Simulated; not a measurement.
**⁹³Nb nuclear quadrupole resonance in LiNbO2 under strain**

Cell: a measured structure from the Crystallography Open Database (COD), relaxed with PBE at fixed cell and then changed (z stretched by 2 %, ions relaxed).

```
Li Nb O
1.0
     2.92100    0.00000    0.00000
    -1.46050    2.52966    0.00000
     0.00000    0.00000   10.66818
Li Nb O
2 2 4
Direct
  0.00000 0.00000 0.00000
  0.00000 0.00000 0.50000
  0.33333 0.66667 0.75000
  0.66667 0.33333 0.25000
  0.33333 0.66667 0.12497
  0.66667 0.33333 0.62497
  0.33333 0.66667 0.37503
  0.66667 0.33333 0.87503
```

Atom numbers follow the list; atoms alike are taken as one site, whose name carries the number of the first.

The numbers come from a DFT calculation (PBE, plane waves and PAW, scalar-relativistic, collinear spin, 420 eV cutoff, Γ-centred 12×12×3 k-points, Fermi–Dirac smearing 0.02 eV). Start moments as typed (μB): 2 on each Nb, none on the rest.

⁹³Nb: I = 9/2, Q = -320.0 mb (year-2017 value). Static lattice, zero field.

Problem. The simulated lines lie at 1.34, 2.68, 4.02, 5.35 MHz. What are |C_Q|, η and |V_zz| at Nb?

Solution. For I = 9/2 and η = 0 the lines are |C_Q|/24 times 1, 2, 3 and 4; η shifts the lowest up most. Here |C_Q| = 32.1 MHz, η = 0.00 and |V_zz| = 4.15 × 10²¹ V/m². The calculation gives V_zz positive; the lines don't show the sign. The site has 6 O at 2.15 Å.

An axis of threefold or higher order runs through Nb, so V_zz lies along it and η is zero.

Without spin–orbit coupling (the program notes it for Nb) the gradients can shift by some per cent, and by up to a factor of two, as the program warns. The start moments die out, and the run ends without spin.

The run behind this (8 atoms in its input) took 22 s (wall time) on one thread of Intel Xeon Platinum 8488C (Sapphire Rapids), with a peak memory of 0.59 GiB. The command was `dft run input.yaml --threads 1 --pin off --max-ram 3072MiB --backend cpu --events-out ev --progress --plain --runs-dir out`. The host was shared, so the time is rough. The program was a development build.
